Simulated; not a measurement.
GaAs3N4 in 7 trial structures

GaAs3N4 was placed in 7 structures, borrowed from other compounds or built from prototypes, and relaxed with PBEsol and then r2SCAN+rVV10, symmetry kept. Energies are static, from a final single point; gaps are the least over its mesh and special points. All cells are spin-unpolarised, without nuclear motion, and some may be hypothetical.

```tsv
start	ends in	volume (Å³/atom)	energy, r2SCAN+rVV10 (meV/atom)	gap, r2SCAN+rVV10 (eV)	shaken (PBEsol)
MgZn3S4 type (No. 6)	Pm	15.26	84	0.78	falls 6 meV
VCu3S4 type (No. 215)	P-43m	18.82	1097	metal	falls 788 meV
NbTl3S4 type (No. 217)	I-43m	11.52	1067	metal	falls 715 meV
CdHg3Te4 type (No. 215)	P-43m	14.14	672	metal	falls 512 meV
CaCd3O4 type (No. 65)	Cmmm	11.28	603	metal	falls 408 meV
AlGa3N4 type (No. 6)	Pm	15.27	84	0.78	falls 6 meV
MgZn3O4 type (No. 8)	Cm	13.85	0	1.04	returns (8 atoms)
```
Energies count from the lowest cell; the last column tells what a randomly displaced small cell does when relaxed without symmetry, which tests only the distortions that fit it.

Of the symmetric cells the lowest is the one started from MgZn3O4 type (No. 8), which ends in Cm (No. 8), 84 meV an atom below the next (MgZn3S4 type (No. 6)). Other structures, not tried here, could lie lower.

The start from AlGa3N4 type (No. 6) relaxes into the same structure as MgZn3S4 type (No. 6). The cells shaken are PBEsol's, whose volumes can differ from those tabled by ten per cent. The falls are PBEsol's, in meV an atom on the shaken cell's own mesh; a cell that falls isn't a minimum, and its place in the table may change once it distorts.

The cells in order of energy (the first three):
- MgZn3O4 type (No. 8): Cm, 13.85 Å³ an atom. Ga has 4 N at 1.88–2.05 Å; As has 3 N at 1.86–1.96 Å; As has 3 N at 1.91–2.02 Å; As has 3 N at 1.84–1.92 Å; N has 2 As at 1.91 Å and 1 Ga at 1.98 Å; N has 3 As at 1.86–1.92 Å; N has 1 As at 1.84 Å and 2 Ga at 1.88 Å; N has 3 As at 1.96–2.02 Å and 1 Ga at 2.05 Å.
- MgZn3S4 type (No. 6): Pm, 15.26 Å³ an atom. Ga has 4 N at 1.88–2.06 Å; As has 3 N at 1.87–1.90 Å; As has 3 N at 1.84–2.00 Å; As has 3 N at 1.87–2.10 Å; N has 3 As at 2.00–2.10 Å and 1 Ga at 2.06 Å; N has 3 As at 1.87–1.90 Å; N has 1 As at 1.84 Å and 2 Ga at 1.88 Å; N has 2 As at 1.87 Å and 1 Ga at 1.98 Å.
- CaCd3O4 type (No. 65): Cmmm, 11.28 Å³ an atom. Ga has 6 N at 2.18 Å; As has 6 N at 2.24–2.25 Å; As has 6 N at 2.31 Å; N has 1 Ga at 2.18 Å and 5 As at 2.24–2.31 Å; N has 2 Ga at 2.18 Å and 4 As at 2.25–2.31 Å.

The lowest symmetric cell:
```
CELL_PARAMETERS angstrom
5.83288 -1.50300 -1.57728
5.83288 1.50300 -1.57728
-3.94655 0.00000 7.38780
ATOMIC_POSITIONS crystal
Ga 0.26066 0.26066 0.83720
As 0.72072 0.72072 0.44150
As 0.53844 0.53844 0.86568
As 0.91855 0.91855 0.27018
N 0.06132 0.06132 0.75034
N 0.55433 0.55433 0.41396
N 0.87435 0.87435 0.01234
N 0.30960 0.30960 0.64671
```

Spin-orbit coupling is left out.

Wall times with 8 atoms in the input: r2SCAN+rVV10 single point (7 runs), 11 to 76 s each; r2SCAN+rVV10 relaxation (7 runs), 15 s to 3.6 min each; PBEsol relaxation (14 runs), 15 s to 5.2 min each. They ran on 4 threads of Arm Neoverse V1 or Arm Neoverse V2. Launch command: `dft run input.yaml --threads 4 --pin off --max-ram 4608MiB --backend cpu --events-out ev --progress --plain --runs-dir out`. The times give a sense of scale, and aren't a controlled comparison. The hosts were shared, so the times are rough. The program was a development build.
